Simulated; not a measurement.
2 distorted cells of Fe, built from the diamond structure. Theory: development build, DFT, PBE, all-electron full-potential LAPW, scalar-relativistic, point nucleus. Occupations are Fermi–Dirac at 0.15 eV on a coarse k-mesh, 3×3×3 Γ-centred; the results hold for that mesh. In metals such a mesh can move stress, forces and moments by their own size. Spin-restricted. With Fe in the cell, a run with spin could end lower.

**Question.** Order these from lowest to highest E − TS per atom, as computed on this mesh.
A.
10.85 Å³ an atom
```yaml
crystal:
  lattice:
    - [-2.20321, 0.02877, 2.18466]
    - [-0.04569, 2.18836, 2.16774]
    - [-2.28220, 2.28426, -0.05022]
  atoms:
    - { symbol: Fe, position: [0.63325, 0.49085, 0.35989] }
    - { symbol: Fe, position: [0.87068, 0.75981, 0.61102] }
```
B.
15.12 Å³ an atom
```yaml
crystal:
  lattice:
    - [-2.46650, 0.06759, 2.33867]
    - [-0.01938, 2.42914, 2.38688]
    - [-2.64673, 2.56116, -0.11263]
  atoms:
    - { symbol: Fe, position: [0.83728, 0.02634, 0.09951] }
    - { symbol: Fe, position: [0.01512, 0.36107, 0.40406] }
```

**Answer.** B (lowest), A (+0.64 eV an atom).

From the lowest up, pressure and r.m.s. force: -4.7 GPa, 2.53 eV/Å; 87.2 GPa, 2.80 eV/Å.
